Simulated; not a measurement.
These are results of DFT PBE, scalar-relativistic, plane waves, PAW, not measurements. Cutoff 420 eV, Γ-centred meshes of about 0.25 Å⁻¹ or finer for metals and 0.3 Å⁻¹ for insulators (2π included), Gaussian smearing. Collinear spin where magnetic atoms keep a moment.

Relaxed structures of V3Se4F, with energies over the first row. Coordination counts F or Se atoms around V (for each partner element, those within 1.25 times its shortest distance or 1.15 times the sum of covalent radii, where it is the nearest in units of that sum or under 1.3; a plus sign parts groups by distance over the sum of covalent radii; a slash parts the counts of unlike sites).

| # | form | sites | V (Å³/atom) | coordination | ΔE (meV/atom) | moments |
| --- | --- | --- | --- | --- | --- | --- |
| 1 | P-3m1 | V 1b, 2c; Se 2d, 2d; F 1a | 18.7 | V 6/3+4 | 0 | ferromagnetic moments up to 2.3 μB |
| 2 | P4/mmm | V 2h, 1d; Se 2g, 2g; F 1c | 15.2 | V 8 | 210 | ferromagnetic moments up to 0.4 μB |

A further structure, relaxed alike (ferromagnetic moments up to 1.9 μB):

```
V Se F
1.0
     5.43868    0.00000    0.00000
     0.00000    5.43868    0.00000
     0.00000    0.00000    5.43868
V Se F
3 4 1
Direct
  0.50000 0.00000 0.00000
  0.00000 0.00000 0.50000
  0.00000 0.50000 0.00000
  0.28808 0.28808 0.28808
  0.71192 0.71192 0.28808
  0.71192 0.28808 0.71192
  0.28808 0.71192 0.71192
  0.00000 0.00000 0.00000
```

Question: Where does it fall in the ranking, and at what energy?

Answer: It falls between rows 1 and 2, 165 meV/atom above row 1, with space group P-43m (No. 215) and 20.1 Å³/atom. Counting F or Se atoms around V, this cell has V 4+2 and row 1 has V 6/3+4. Around V lie 4 Se at 2.50 Å and 2 F at 2.72 Å; Se has 3 V at 2.50 Å and 1 F at 2.71 Å; F has 4 Se at 2.71 Å and 6 V at 2.72 Å.

No Hubbard U is applied to the 3d shell of V. The magnetic state reached may not be the lowest. Cells relaxed within their symmetry can be saddle points. Some structure types and database cells were kept out of the candidates from the start, so a known form may be missing.

Cost: 3 of the runs behind this (PBE cell relaxation; inputs of 8 atoms) needed 6.7 to 14 min of wall time each, on one thread of Arm Neoverse V1. Launch command: `dft run input.yaml --threads 1 --pin off --max-ram 2560MiB --backend cpu --events-out ev --progress --plain --runs-dir out`. The hosts were shared, and the program was a development build.
